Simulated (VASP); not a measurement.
# KF: on-the-fly training of a machine-learned force field

KF, Pm-3m (no. 221), 16 atoms in the cell. LDA, machine-learned force field (on-the-fly training); PAW potentials K_pv, F (LDA set).

Atoms in the training cell: 16; Temperature the field is meant for (K): 500; Ensemble of the training: NpT, Langevin, temperature ramp.

## Input

INCAR:
```
SYSTEM = KF
PREC = Normal ; ENCUT = 520
EDIFF = 1E-6 ; ISMEAR = 0
SIGMA = 0.05 ; ALGO = Normal
LREAL = Auto ; LASPH = .True.
NELM = 80 ; NELMIN = 4
LWAVE = .False. ; LCHARG = .False.
GGA = CA ; KPAR = 4
IBRION = 0 ; NSW = 4000
POTIM = 1.5 ; TEBEG = 150
TEEND = 650 ; ISYM = 0
MDALGO = 3 ; LANGEVIN_GAMMA = 10 10
ISIF = 3 ; RANDOM_SEED = 178878 0 0
LANGEVIN_GAMMA_L = 5 ; PMASS = 100
ML_LMLFF = .True. ; ML_MODE = train
NWRITE = 0 ; ML_MCONF = 600
ML_MB = 1200
```

KPOINTS:
```
k-points
0
Monkhorst-Pack
  2 2 2
```

POSCAR:
```
KF
1.0
    6.517910000000      0.000000000000      0.000000000000
    0.000000000000      6.517910000000      0.000000000000
    0.000000000000      0.000000000000      6.517910000000
K F
8 8
Direct
   -0.007382103391     -0.012191260655     -0.002286269268
    0.003870368613      0.010457768203      0.501009891815
   -0.005087342297      0.492775779150      0.006892507912
    0.015048839671      0.502510946998      0.488646710396
    0.491178780878      0.014728823402      0.001867614992
    0.484054997607     -0.000770457335      0.489292034041
    0.494207148358      0.495507708852     -0.006566338335
    0.505094072827      0.499419268091      0.494574046668
    0.253770882015      0.257639154027      0.234875304770
    0.247636695262      0.240971823581      0.748406036062
    0.238130378479      0.750190463453      0.249651246418
    0.247198447807      0.740353412320      0.746352907630
    0.739953875690      0.237524754903      0.252069243661
    0.739787984757      0.260773049347      0.756596479447
    0.731609288630      0.752505056401      0.239858252468
    0.750304305093      0.750401650154      0.731695698883
```

Commands:
```
cat potpaw_LDA.64/K_pv/POTCAR potpaw_LDA.64/F/POTCAR > POTCAR
# POSCAR: the crystal's sites, moved at random by about 0.06 A along each axis
mpirun -np 4 vasp_std > vasp.out
cp ML_ABN ../ML_AB.train
cp ML_FFN ../ML_FF.train
```

## Result

- MD steps with a DFT calculation: 266
- MD steps: 4000
- Force error on the training data while learning (meV/Å): 8.8
- Energy error on the training data while learning (meV/atom): 0.270
- Last threshold of the force error (eV/Å): 0.0071

Errors on the training data as learning went on:

| MD step | Energy (meV/atom) | Forces (meV/Å) | Stress (kbar) |
|---|---|---|---|
| 1 | 3.519 | 8.0 | 8.80 |
| 6 | 0.006 | 9.3 | 0.07 |
| 20 | 0.036 | 8.6 | 0.17 |
| 425 | 0.076 | 7.3 | 0.25 |
| 940 | 0.097 | 7.7 | 0.18 |
| 1402 | 0.103 | 7.8 | 0.17 |
| 1957 | 0.099 | 7.9 | 0.19 |
| 2228 | 0.082 | 7.9 | 0.18 |
| 2779 | 0.086 | 7.9 | 0.18 |
| 3040 | 0.105 | 8.0 | 0.19 |
| 3261 | 0.137 | 8.1 | 0.20 |
| 3450 | 0.132 | 8.3 | 0.20 |
| 3819 | 0.148 | 8.2 | 0.20 |
| 4000 | 0.270 | 8.8 | 0.30 |

DFT calculations in each fifth of the run: 51, 48, 41, 56, 70.

ML_LOGFILE:
```
ML_LOGFILE 0.2.5

* MEMORY INFORMATION ********************

Estimated memory consumption for ML force field generation (MB):

Persistent allocations for force field  :    259.1
|
|-- CMAT for basis  :     49.7
|-- SINV for basis  :     12.5
|-- FMAT for basis  :    167.0
|-- DESC for basis  :      5.8
|-- DESC product matrix  :      6.4

Persistent allocations for ab initio data     :      1.0
|
|-- Ab initio data  :      0.9
|-- Ab initio data (new)  :      0.0

Temporary allocations for sparsification  :     86.8
|
|-- SVD matrices  :     86.7

Other temporary allocations  :     39.9
|
|-- Descriptors  :      6.4
|-- Regression  :     28.6
|-- Prediction  :      4.9

Total memory consumption  :    399.1

********************

* MACHINE LEARNING SETTINGS ********************

General settings
------------------------------------------------------------
Machine learning operation mode in strings (supertag)  :         train (I) ML_MODE
Machine learning operation mode  :             0     ML_ISTART
Machine learning force field type  :        kernel     ML_TYPE
Controls the verbosity of the output at each MD step when machine learning is used  :             1     ML_OUTPUT_MODE
[... 437 lines left out ...]

Program part                                         system clock (sec)       cpu time (sec)
---------------------------------------------------|--------------------|-------------------
Setup (file I/O, parameters,...)                   |              0.388 |              0.343
Descriptor and design matrix                       |            112.576 |            106.299
Sparsification of configurations                   |             11.826 |             11.271
Regression                                         |             16.257 |             15.440
Prediction                                         |            132.788 |            124.091
---------------------------------------------------|--------------------|-------------------
TOTAL                                              |            273.835 |            257.444

********************
```

Limits: this is another structure than the stable one of the compound; these errors are on the data that the field was fitted to, not on fresh structures.

VASP 6.6.1 took 3181 s on 4 cores (Intel Xeon Platinum 8259CL @ 2.50GHz (Skylake/Cascade Lake)), a shared host.
